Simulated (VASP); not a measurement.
# Mg2ZnO3 (C2/m) in VASP: relaxation of cell and atoms with PBE

Aim: the relaxation of cell and atoms of Mg2ZnO3 with PBE.

Everything below comes from runs of VASP 6.6.1. Logs are shortened: lines on timing, memory, paths and dates and some standing lists are left out, and cuts for length are marked.

### 1 The structure

It takes space group C2/m (No. 12, monoclinic). The conventional cell has a = 5.234 Å, b = 9.064 Å, c = 5.223 Å, α = 90.00°, β = 109.51°, γ = 90.00°. Mg (site symmetry 2/m) is surrounded by 6 O at 2.11 to 2.14 Å. Around Mg (site symmetry 2) lie 6 O at 2.11 to 2.13 Å. Around Mg (site symmetry 2/m) lie 6 O at 2.13 Å. Around Zn (site symmetry 2) lie 6 O at 2.16 to 2.17 Å. O (site symmetry 1) has 4 Mg at 2.11 to 2.13 Å and 2 Zn at 2.16 to 2.17 Å as nearest neighbours. Around O (site symmetry m) lie 4 Mg at 2.12 to 2.14 Å and 2 Zn at 2.16 Å.

The cell was built by a generator and needn't be a form met in nature.

### 2 Relaxation of cell and atoms, PBE

The input, INCAR:

```
PREC     = Accurate       # precision mode
ENCUT    = 520            # plane-wave cutoff, eV
EDIFF    = 1E-6           # SCF threshold, eV
ISMEAR   = 0              # smearing method
SIGMA    = 0.03           # smearing width, eV
LREAL    = False          # projectors in reciprocal space
LASPH    = True           # aspherical terms in the spheres
NELM     = 120            # most SCF steps
ALGO     = Normal         # electronic algorithm
ISIF     = 3              # what is computed and relaxed
LWAVE    = False          # write WAVECAR
LCHARG   = False          # write CHGCAR
GGA      = PE             # functional
IBRION   = 2              # ionic algorithm
NSW      = 90             # ionic steps
EDIFFG   = -0.01          # ionic threshold
KPAR     = 4
```

The input, KPOINTS:

```
Automatic mesh
0
Gamma
  6 6 6
```

The input, POSCAR:

```
Mg2ZnO3
1.0
    2.6170001900     -4.5320000000      0.0000000000
    2.6170001900      4.5320000000      0.0000000000
   -1.7441190900      0.0000000000      4.9226668200
Mg Zn O
4 2 6
Direct
    0.0000000000      0.0000000000      0.5000000000
    0.3317519900      0.6682480100      0.5000000000
    0.6682480100      0.3317519900      0.5000000000
    0.5000000000      0.5000000000      0.0000000000
    0.1660414800      0.8339585200      0.0000000000
    0.8339585200      0.1660414800      0.0000000000
    0.9141653100      0.5858334500      0.2562982500
    0.4141665500      0.0858346900      0.7437017500
    0.5858334500      0.9141653100      0.2562982500
    0.0858346900      0.4141665500      0.7437017500
    0.2569998200      0.2569998200      0.2560922400
    0.7430001800      0.7430001800      0.7439077600
```

Potentials or basis: VASP PAW PBE potentials, release 64 (Mg, Zn, O).

Started as:

```
cat potpaw_PBE.64/Mg/POTCAR potpaw_PBE.64/Zn/POTCAR potpaw_PBE.64/O/POTCAR > POTCAR
mpirun -np 4 vasp_std > vasp.out
```

OUTCAR:

```text
PREC = Accurate
   ENCUT = 520
   EDIFF = 1E-6
   ISMEAR = 0
   LREAL = False
   LASPH = True
   NELM = 120
   ISIF = 3
   GGA = PE
   IBRION = 2
   NSW = 90
   EDIFFG = -0.01

 ion  position               nearest neighbor table
   1  0.000  0.000  0.500-   7 2.11   8 2.11   9 2.11  10 2.11  11 2.14  12 2.14   2 3.01   3 3.01
                             5 3.01   6 3.01   5 3.01   6 3.01   4 3.02   4 3.02   3 3.03   3 3.03
   2  0.332  0.668  0.500-   9 2.11  10 2.11  11 2.12  12 2.12   7 2.13   8 2.13   1 3.01   3 3.01
                             3 3.01   5 3.01   5 3.01   6 3.02   6 3.02   4 3.02   4 3.02   1 3.03
   3  0.668  0.332  0.500-   7 2.11   8 2.11  11 2.12  12 2.12   9 2.13  10 2.13   1 3.01   2 3.01
                             2 3.01   6 3.01   6 3.01   5 3.02   5 3.02   4 3.02   4 3.02   1 3.03
   4  0.500  0.500  0.000-  11 2.13  12 2.13   9 2.13  10 2.13   7 2.13   8 2.13   1 3.02   1 3.02
                             5 3.02   5 3.02   6 3.02   6 3.02   3 3.02   2 3.02   3 3.02   2 3.02
   5  0.166  0.834  0.000-  11 2.16  12 2.16   7 2.16   8 2.16   9 2.17  10 2.17   6 3.01   2 3.01
                             2 3.01   1 3.01   1 3.01   3 3.02   3 3.02   4 3.02   4 3.02   4 3.03
   6  0.834  0.166  0.000-  11 2.16  12 2.16   9 2.16  10 2.16   7 2.17   8 2.17   5 3.01   3 3.01
                             3 3.01   1 3.01   1 3.01   2 3.02   2 3.02   4 3.02   4 3.02   4 3.03
   7  0.914  0.586  0.256-   1 2.11   3 2.11   2 2.13   4 2.13   5 2.16   6 2.17
   8  0.414  0.086  0.744-   1 2.11   3 2.11   2 2.13   4 2.13   5 2.16   6 2.17
   9  0.586  0.914  0.256-   1 2.11   2 2.11   3 2.13   4 2.13   6 2.16   5 2.17
  10  0.086  0.414  0.744-   1 2.11   2 2.11   3 2.13   4 2.13   6 2.16   5 2.17
  11  0.257  0.257  0.256-   2 2.12   3 2.12   4 2.13   1 2.14   5 2.16   6 2.16
  12  0.743  0.743  0.744-   2 2.12   3 2.12   4 2.13   1 2.14   5 2.16   6 2.16

  LATTYP: Found a base centered monoclinic cell.
 ALAT       =     5.2340003800
 B/A-ratio  =     1.7317537910
 C/A-ratio  =     0.9978044705
 COS(beta)  =    -0.3339619132

  Lattice vectors:

 A1 = (   2.6170001900,  -4.5320000000,   0.0000000000)
 A2 = (   2.6170001900,   4.5320000000,   0.0000000000)
 A3 = (  -1.7441190900,   0.0000000000,   4.9226668200)

Analysis of symmetry for initial positions (statically):
=====================================================================
 Subroutine PRICEL returns:
 Original cell was already a primitive cell.

 Routine SETGRP: Setting up the symmetry group for a
 base centered monoclinic supercell.

 Subroutine GETGRP returns: Found  4 space group operations
 (whereof  4 operations were pure point group operations)
 out of a pool of  4 trial point group operations.

The static configuration has the point symmetry C_2h.

Analysis of symmetry for dynamics (positions and initial velocities):
[... 159 lines left out ...]
   IVDW    =     0    specifies the selected vdW correction
   LEPSILON=     F    determine dielectric tensor
   LRPA    =     F    only Hartree local field effects (RPA)
 conjugate gradient relaxation of ions
 non-spin polarized calculation
 Gauss-broadening in eV      SIGMA  =   0.03
  energy-cutoff  :      520.00
  volume of cell :      116.77
 maximum number of plane-waves:      3179
   NGX = 19   NGY = 19   NGZ = 19

--------------------------------------- Ionic step        1  -------------------------------------------

 number of electron      68.0000028 magnetization

 Free energy of the ion-electron system (eV)
  ---------------------------------------------------
  ext. energy  EPLUGINS =         0.00000000
  ---------------------------------------------------
  free energy    TOTEN  =       -64.96625029 eV

  energy without entropy =      -64.96625029  energy(sigma->0) =      -64.96625029

------------------------ aborting loop because EDIFF is reached ----------------------------------------

  FORCE on cell =-STRESS in cart. coord.  units (eV):
  Direction    XX          YY          ZZ          XY          YZ          ZX
  --------------------------------------------------------------------------------------
  -------------------------------------------------------------------------------------
  Total        0.5693486      0.5762575      0.6206640      0.0000000      0.0000000     -0.0137834
  in kB        7.8120456      7.9068426      8.5161455      0.0000000      0.0000000     -0.1891223
  external PRESSURE =       8.0783446 kB  Pullay stress =       0.0000000 kB
[... 119 lines left out ...]
  FREE ENERGIE OF THE ION-ELECTRON SYSTEM (eV)
  ---------------------------------------------------
  free  energy   TOTEN  =       -64.9682451870 eV

  energy  without entropy=      -64.9682451870  energy(sigma->0) =      -64.96824519

[... ionic steps 4 to 7 ...]

--------------------------------------- Ionic step        8  -------------------------------------------

 number of electron      68.0000032 magnetization

------------------------ aborting loop because EDIFF is reached ----------------------------------------
[... 87 lines left out ...]
--------------------------------------- Ionic step       10  -------------------------------------------

 number of electron      68.0000031 magnetization

 Free energy of the ion-electron system (eV)
  ---------------------------------------------------
  ext. energy  EPLUGINS =         0.00000000
  ---------------------------------------------------
  free energy    TOTEN  =       -64.96850759 eV

  energy without entropy =      -64.96850759  energy(sigma->0) =      -64.96850759

 E-fermi :   3.0406     XC(G=0): -11.3426

 val. band max:        2.8736631337   @ k =   0.5000   0.5000   0.0000
 cond. band min:       5.7207021224   @ k =   0.0000   0.0000   0.0000
 fundamental gap:      2.8470389887
 Fermi energy:         3.0406129416

 k-point     1 :       0.0000    0.0000    0.0000
  band No.  band energies     occupation
      1     -14.7407      2.00000
      2     -13.5008      2.00000
      3     -13.3380      2.00000
      4     -13.3094      2.00000
      5     -13.3078      2.00000
      6     -13.2826      2.00000
[... 1045 lines left out ...]
     40      12.4335      0.00000
     41      12.9380      0.00000

 [... further k-points ...]

------------------------ aborting loop because EDIFF is reached ----------------------------------------

  FORCE on cell =-STRESS in cart. coord.  units (eV):
  Direction    XX          YY          ZZ          XY          YZ          ZX
  --------------------------------------------------------------------------------------
  -------------------------------------------------------------------------------------
  Total        0.0131841     -0.0061387     -0.0023369      0.0000000      0.0000000     -0.0152359
  in kB        0.1799057     -0.0837659     -0.0318881      0.0000000      0.0000000     -0.2079035
  external PRESSURE =       0.0214172 kB  Pullay stress =       0.0000000 kB
[... 27 lines left out ...]
  FREE ENERGIE OF THE ION-ELECTRON SYSTEM (eV)
  ---------------------------------------------------
  free  energy   TOTEN  =       -64.9685075861 eV

  energy  without entropy=      -64.9685075861  energy(sigma->0) =      -64.96850759

 reached required accuracy - stopping structural energy minimisation
```

CONTCAR:

```text
Mg2ZnO3
   1.00000000000000
     2.6219593507554366   -4.5392553173917216   -0.0010420633472497
     2.6219593507554366    4.5392553173917216   -0.0010420633472497
    -1.7493849999460576    0.0000000000000000    4.9333016758393455
  Mg              Zn              O
     4     2     6
Direct
     0.0000000000000000    0.0000000000000000    0.5000000000000000
     0.3317555283345402    0.6682444716654599    0.5000000000000000
     0.6682444716654599    0.3317555283345402    0.5000000000000000
     0.5000000000000000    0.5000000000000000    0.0000000000000000
     0.1661957158611808    0.8338042841388194    0.0000000000000000
     0.8338042841388194    0.1661957158611808    0.0000000000000000
     0.9138761294867705    0.5852878915359658    0.2566621580745940
     0.4147121084640342    0.0861238705132295    0.7433378419254061
     0.5852878915359658    0.9138761294867705    0.2566621580745940
     0.0861238705132295    0.4147121084640342    0.7433378419254061
     0.2567213234263826    0.2567213234263826    0.2548199692692724
     0.7432786765736172    0.7432786765736172    0.7451800307307275

  0.00000000E+00  0.00000000E+00  0.00000000E+00
  0.00000000E+00  0.00000000E+00  0.00000000E+00
  0.00000000E+00  0.00000000E+00  0.00000000E+00
  0.00000000E+00  0.00000000E+00  0.00000000E+00
  0.00000000E+00  0.00000000E+00  0.00000000E+00
  0.00000000E+00  0.00000000E+00  0.00000000E+00
  0.00000000E+00  0.00000000E+00  0.00000000E+00
  0.00000000E+00  0.00000000E+00  0.00000000E+00
  0.00000000E+00  0.00000000E+00  0.00000000E+00
  0.00000000E+00  0.00000000E+00  0.00000000E+00
  0.00000000E+00  0.00000000E+00  0.00000000E+00
  0.00000000E+00  0.00000000E+00  0.00000000E+00
```

Run time: 14 min. Hardware: 4 MPI ranks of Intel Xeon Platinum 8375C at 2.90GHz (Ice Lake), shared host; peak memory 0.44 GiB.

What came out:

- Free energy: -64.9685 eV
- Relaxed volume: 9.78 Å³/atom
- Relaxed cell: a = 5.242 Å, b = 5.242 Å, c = 5.234 Å, α = 99.63°, β = 99.63°, γ = 119.98°
- Space group after relaxing (to 0.05 Å): C2/m (No. 12)
- Energy gained by relaxing: 0.2 meV/atom
- Ionic steps: 10
- Pressure after relaxing: 0.0 GPa
- Largest force after relaxing: 0.004 eV/Å
- Band gap on the k mesh: 2.85 eV, indirect (least direct gap 3.18 eV)

Forces in eV/Å, atoms in the order of the input:
```
Mg   0.000  0.000  0.000
Mg   0.000 -0.001  0.000
Mg   0.000  0.001  0.000
Mg   0.000  0.000  0.000
Zn   0.000 -0.003  0.000
Zn   0.000  0.003  0.000
O   -0.003  0.002  0.000
O    0.003  0.002  0.000
O   -0.003 -0.002  0.000
O    0.003 -0.002  0.000
O   -0.004  0.000  0.002
O    0.004  0.000 -0.002
```

Step by step:
```csv
step,energy change (eV),largest force (eV/Å),pressure (GPa),volume (Å³)
1,0.0000,0.0471,0.81,116.77
2,-0.0019,0.0322,-0.18,117.60
3,-0.0020,0.0329,-0.14,117.48
4,-0.0020,0.0347,-0.03,117.41
5,-0.0020,0.0334,-0.03,117.43
6,-0.0020,0.0337,-0.01,117.46
7,-0.0020,0.0325,-0.09,117.47
8,-0.0021,0.0176,-0.05,117.46
9,-0.0022,0.0111,-0.02,117.45
10,-0.0023,0.0042,0.00,117.41
```

Final structure:
```
Mg Zn O
1.0
     2.62196   -4.53926   -0.00104
     2.62196    4.53926   -0.00104
    -1.74938    0.00000    4.93330
Mg Zn O
4 2 6
Direct
  0.00000 0.00000 0.50000
  0.33176 0.66824 0.50000
  0.66824 0.33176 0.50000
  0.50000 0.50000 0.00000
  0.16620 0.83380 0.00000
  0.83380 0.16620 0.00000
  0.91388 0.58529 0.25666
  0.41471 0.08612 0.74334
  0.58529 0.91388 0.25666
  0.08612 0.41471 0.74334
  0.25672 0.25672 0.25482
  0.74328 0.74328 0.74518
```

Levels at points of the mesh, in eV from the valence-band top:
| k point | band 31 | band 32 | band 33 | band 34 | band 35 | band 36 | band 37 | band 38 |
| --- | --- | --- | --- | --- | --- | --- | --- | --- |
| (0.00, 0.00, 0.00) | -0.51 | -0.50 | -0.38 | -0.34 | 2.85 | 6.74 | 7.51 | 8.98 |
| (0.50, 0.00, 0.00) | -0.93 | -0.77 | -0.41 | -0.20 | 5.68 | 6.01 | 8.01 | 8.31 |
| (0.50, 0.50, 0.00) | -0.85 | -0.29 | -0.14 | 0.00 | 5.57 | 5.71 | 6.72 | 7.48 |
| (0.00, 0.00, 0.50) | -0.85 | -0.70 | -0.07 | -0.07 | 5.01 | 5.94 | 7.52 | 8.97 |
| (0.50, 0.00, 0.50) | -0.73 | -0.47 | -0.30 | -0.20 | 5.92 | 5.94 | 6.72 | 7.73 |
| (0.50, 0.50, 0.50) | -0.93 | -0.67 | -0.65 | -0.43 | 6.06 | 6.46 | 8.12 | 8.31 |

A k mesh can miss the band edges. PBE gaps usually lie below the measured ones, often by a third to a half.
